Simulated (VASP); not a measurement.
# Input and output of a VASP r²SCAN single-point calculation on AlAs (zincblende)

INCAR

```
PREC = Accurate
LCHARG = .FALSE.
NBANDS = 11
ISMEAR = 0
NSW = 0
LASPH = .TRUE.
NELM = 120
EDIFF = 1E-7
METAGGA = R2SCAN
ENCUT = 520
LWAVE = .FALSE.
SIGMA = 0.01
IBRION = -1
ISIF = 2
ALGO = Normal
LREAL = .FALSE.
```

KPOINTS

```
KPOINTS created by Atomic Simulation Environment
0
Gamma
8 8 8
0 0 0
```

KPOINTS_OPT

```
special points
7
Reciprocal
0.0000000000 0.0000000000 0.0000000000 1
-0.5000000000 -0.5000000000 0.0000000000 1
-0.3750000000 -0.3750000000 0.2500000000 1
-0.3750000000 0.0000000000 0.3750000000 1
0.0000000000 0.0000000000 0.5000000000 1
-0.5000000000 -0.2500000000 0.2500000000 1
0.0000000000 0.5000000000 0.5000000000 1
```

POSCAR

```
Al As
 1.0000000000000000
     0.0000000000000000    2.8389246376776147    2.8389246376776147
     2.8389246376776147    0.0000000000000000    2.8389246376776147
     2.8389246376776147    2.8389246376776147    0.0000000000000000
 Al  As
   1   1
Cartesian
  0.0000000000000000  0.0000000000000000 -0.0000000000000000
  1.4194623188388074  1.4194623188388074  1.4194623188388074
```

VASP ran with the recommended PBE PAW datasets (8 valence electrons in the cell).

Command

```
mpirun -np 1 vasp_std
```

OSZICAR

```
N       E                     dE             d eps       ncg     rms          rms(c)
DAV:   1     0.111850885114E+01    0.11185E+01   -0.31033E+03   638   0.564E+02
DAV:   2    -0.228850188715E+02   -0.24004E+02   -0.22671E+02   818   0.912E+01
DAV:   3    -0.239319258791E+02   -0.10469E+01   -0.10453E+01   789   0.191E+01
DAV:   4    -0.239400123802E+02   -0.80865E-02   -0.80859E-02   730   0.206E+00
DAV:   5    -0.239401789333E+02   -0.16655E-03   -0.16655E-03   805   0.281E-01    0.434E+00
DAV:   6    -0.226858847649E+02    0.12543E+01   -0.63562E-01   704   0.353E+00    0.251E+00
DAV:   7    -0.226892611903E+02   -0.33764E-02   -0.18124E-01   686   0.197E+00    0.104E+00
DAV:   8    -0.226954765764E+02   -0.62154E-02   -0.11712E-02   800   0.677E-01    0.187E-01
DAV:   9    -0.226953477168E+02    0.12886E-03   -0.13071E-03   717   0.158E-01    0.129E-01
DAV:  10    -0.226953897452E+02   -0.42028E-04   -0.12734E-04   746   0.859E-02    0.405E-02
DAV:  11    -0.226953865517E+02    0.31935E-05   -0.91366E-06   718   0.146E-02    0.206E-02
DAV:  12    -0.226953876222E+02   -0.10705E-05   -0.50090E-06   740   0.920E-03    0.398E-03
DAV:  13    -0.226953878074E+02   -0.18521E-06   -0.76329E-07   695   0.369E-03    0.714E-04
DAV:  14    -0.226953877169E+02    0.90500E-07   -0.25355E-08   397   0.100E-03
   1 F= -.22695388E+02 E0= -.22695388E+02  d E =-.348633E-69
       N       E                     dE             ncg
DAV:   1     0.324675953166E+03   -0.16972E+04      154
DAV:   2     0.165410179035E+03   -0.15927E+03      205
DAV:   3     0.159754193916E+03   -0.56560E+01      225
DAV:   4     0.159722745639E+03   -0.31448E-01      181
DAV:   5     0.159722099523E+03   -0.64612E-03      203
DAV:   6     0.159722079247E+03   -0.20276E-04      183
DAV:   7     0.159722078505E+03   -0.74236E-06      211
DAV:   8     0.159722078479E+03   -0.25678E-07      164
```

From OUTCAR

```
k-points           NKPTS =     29   k-points in BZ     NKDIM =     29   number of bands    NBANDS=     11

   NELECT =       8.0000    total number of electrons

   dimension x,y,z NGX =    30 NGY =   30 NGZ =   30
   dimension x,y,z NGXF=    60 NGYF=   60 NGZF=   60

  energy-cutoff  :      520.00
  volume of cell :       45.76
      direct lattice vectors                 reciprocal lattice vectors
     0.000000000  2.838924638  2.838924638    -0.176123027  0.176123027  0.176123027
     2.838924638  0.000000000  2.838924638     0.176123027 -0.176123027  0.176123027
     2.838924638  2.838924638  0.000000000     0.176123027  0.176123027 -0.176123027

 k-points in reciprocal lattice and weights: KPOINTS created by Atomic Simulation Env
   0.00000000  0.00000000  0.00000000       0.002
   0.12500000  0.00000000  0.00000000       0.016
   0.25000000  0.00000000  0.00000000       0.016
   0.37500000  0.00000000  0.00000000       0.016
   0.50000000  0.00000000  0.00000000       0.008
   0.12500000  0.12500000  0.00000000       0.012
   0.25000000  0.12500000  0.00000000       0.047
   0.37500000  0.12500000  0.00000000       0.047
   ...

 E-fermi :   3.7111

 k-point     1 :       0.0000    0.0000    0.0000
  band No.  band energies     occupation
      1      -8.6790      2.00000
      2       3.5888      2.00000
      3       3.5888      2.00000
      4       3.5888      2.00000
      5       6.2189      0.00000
      6       8.2828      0.00000
      7       8.2828      0.00000
      8       8.2828      0.00000
      9      13.0922      0.00000
     10      13.0922      0.00000
     11      13.2796      0.00000

 k-point     2 :       0.1250    0.0000    0.0000
  band No.  band energies     occupation
      1      -8.5206      2.00000
      2       2.2028      2.00000
      3       3.4262      2.00000
      4       3.4262      2.00000
      5       6.8982      0.00000
      6       8.5741      0.00000
      7       8.5741      0.00000
      8       8.7372      0.00000
      9      12.5089      0.00000
     10      12.5089      0.00000
     11      13.9939      0.00000

 k-point     3 :       0.2500    0.0000    0.0000
  band No.  band energies     occupation
      1      -8.0816      2.00000
      2       0.1924      2.00000
      3       3.1018      2.00000
      4       3.1018      2.00000
      5       6.6871      0.00000
      6       8.9278      0.00000
      7       8.9278      0.00000
      8      10.6012      0.00000
      9      12.4269      0.00000
     10      12.4269      0.00000
     11      13.7315      0.00000

 k-point     4 :       0.3750    0.0000    0.0000
  band No.  band energies     occupation
      1      -7.5154      2.00000
      2      -1.4099      2.00000
      3       2.8400      2.00000
      4       2.8400      2.00000
      5       6.3344      0.00000
      6       8.8073      0.00000
      7       8.8073      0.00000
      8      11.9200      0.00000
      9      13.7990      0.00000
     10      13.7990      0.00000
     11      14.0891      0.00000

 k-point     5 :       0.5000    0.0000    0.0000
  band No.  band energies     occupation
      1      -7.2141      2.00000
      2      -2.0669      2.00000
      3       2.7444      2.00000
      4       2.7444      2.00000
      5       6.2023      0.00000
      6       8.6860      0.00000
      7       8.6860      0.00000
      8      11.9688      0.00000
      9      15.5823      0.00000
     10      15.9092      0.00000
     11      15.9092      0.00000

 k-point     6 :       0.1250    0.1250    0.0000
  band No.  band energies     occupation
      1      -8.4674      2.00000
      2       2.2684      2.00000
      3       3.0868      2.00000
      4       3.0868      2.00000
      5       7.5569      0.00000
      6       7.6593      0.00000
      7       9.1162      0.00000
      8       9.1162      0.00000
      9      11.4822      0.00000
     10      13.3818      0.00000
     11      14.3795      0.00000

 k-point     7 :       0.2500    0.1250    0.0000
  band No.  band energies     occupation
      1      -8.1194      2.00000
      2       0.7212      2.00000
      3       2.6931      2.00000
      4       2.7487      2.00000
      5       7.3664      0.00000
      6       8.2098      0.00000
      7       9.6978      0.00000
      8       9.7529      0.00000
      9      11.7045      0.00000
     10      13.4679      0.00000
     11      15.0359      0.00000

 k-point     8 :       0.3750    0.1250    0.0000
  band No.  band energies     occupation
      1      -7.5808      2.00000
      2      -0.9091      2.00000
      3       2.2753      2.00000
      4       2.4629      2.00000
      5       7.0872      0.00000
      6       8.5917      0.00000
      7       9.7055      0.00000
      8      10.3118      0.00000
      9      13.4018      0.00000
     10      14.5558      0.00000
     11      14.8076      0.00000

 k-point     9 :       0.5000    0.1250    0.0000
  band No.  band energies     occupation
      1      -7.1508      2.00000
      2      -1.8753      2.00000
      3       1.8900      2.00000
      4       2.4713      2.00000
      5       6.9550      0.00000
      6       8.4988      0.00000
      7       9.3517      0.00000
      8      11.9910      0.00000
      9      13.7296      0.00000
     10      15.7395      0.00000
     11      16.0472      0.00000

 k-point    10 :      -0.3750    0.1250    0.0000
  band No.  band energies     occupation
      1      -7.2555      2.00000
      2      -1.6561      2.00000
      3       1.7451      2.00000
      4       2.7079      2.00000
      5       7.0712      0.00000
      6       8.6437      0.00000
      7       9.1585      0.00000
      8      12.1366      0.00000
      9      13.3202      0.00000
     10      14.2095      0.00000
     11      15.8390      0.00000

 k-point    11 :      -0.2500    0.1250    0.0000
  band No.  band energies     occupation
      1      -7.7729      2.00000
      2      -0.4074      2.00000
      3       1.9189      2.00000
      4       3.0881      2.00000
      5       7.3866      0.00000
      6       8.9438      0.00000
      7       9.0690      0.00000
      8      10.5782      0.00000
      9      11.7128      0.00000
     10      14.1209      0.00000
     11      15.2184      0.00000

 k-point    12 :      -0.1250    0.1250    0.0000
  band No.  band energies     occupation
      1      -8.2671      2.00000
      2       1.1649      2.00000
      3       2.5319      2.00000
      4       3.4195      2.00000
      5       7.5344      0.00000
      6       8.4798      0.00000
      7       8.6969      0.00000
      8       9.8038      0.00000
      9      11.5686      0.00000
     10      12.8925      0.00000
     11      15.0450      0.00000

 k-point    13 :       0.2500    0.2500    0.0000
  band No.  band energies     occupation
      1      -7.8750      2.00000
      2       0.3862      2.00000
      3       2.2244      2.00000
      4       2.2244      2.00000
      5       6.5726      0.00000
      6       7.8058      0.00000
      7      10.9346      0.00000
      8      10.9346      0.00000
      9      11.6473      0.00000
     10      14.2498      0.00000
     11      16.7095      0.00000

 k-point    14 :       0.3750    0.2500    0.0000
  band No.  band energies     occupation
      1      -7.4203      2.00000
      2      -0.6748      2.00000
      3       1.6087      2.00000
      4       1.9445      2.00000
      5       6.5004      0.00000
      6       7.7841      0.00000
      7      10.7857      0.00000
      8      11.3981      0.00000
      9      13.9232      0.00000
     10      15.2435      0.00000
     11      16.7766      0.00000

 k-point    15 :       0.5000    0.2500    0.0000
  band No.  band energies     occupation
      1      -6.9744      2.00000
      2      -1.5218      2.00000
      3       0.8366      2.00000
      4       1.9413      2.00000
      5       6.5505      0.00000
      6       9.2117      0.00000
      7      10.5247      0.00000
      8      11.0367      0.00000
      9      14.6475      0.00000
     10      15.7519      0.00000
     11      17.3484      0.00000

 k-point    16 :      -0.3750    0.2500    0.0000
  band No.  band energies     occupation
      1      -6.9108      2.00000
      2      -1.6011      2.00000
      3       0.4109      2.00000
      4       2.2130      2.00000
      5       6.8571      0.00000
      6       9.9847      0.00000
      7      10.5899      0.00000
      8      11.6673      0.00000
      9      12.8482      0.00000
     10      13.2532      0.00000
     11      17.0371      0.00000

 ...

  Total       -0.0108274     -0.0108274     -0.0108274      0.0000000      0.0000000     -0.0000000
  in kB       -0.3790912     -0.3790912     -0.3790912      0.0000000      0.0000000     -0.0000000
  external PRESSURE =      -0.3790912 kB  Pullay stress =       0.0000000 kB

 POSITION                                       TOTAL-FORCE (eV/Angst)
 -----------------------------------------------------------------------------------
      0.00000      0.00000      0.00000        -0.000000     -0.000000     -0.000000
      1.41946      1.41946      1.41946         0.000000      0.000000      0.000000
 -----------------------------------------------------------------------------------
    total drift:                               -0.000002     -0.000002     -0.000002

  FREE ENERGIE OF THE ION-ELECTRON SYSTEM (eV)
  ---------------------------------------------------
  free  energy   TOTEN  =       -22.6953877169 eV

  energy  without entropy=      -22.6953877169  energy(sigma->0) =      -22.69538772
```

The gap between bands v and c is 1.81 eV and the least direct gap is 2.63 eV. The pressure is 0.0 GPa.

Band v is the last that the valence electrons fill when counted band by band, and c is the next.

The run took about 48 s on one core of a shared host (Intel Xeon Platinum 8488C) and held 0.17 GiB at most.
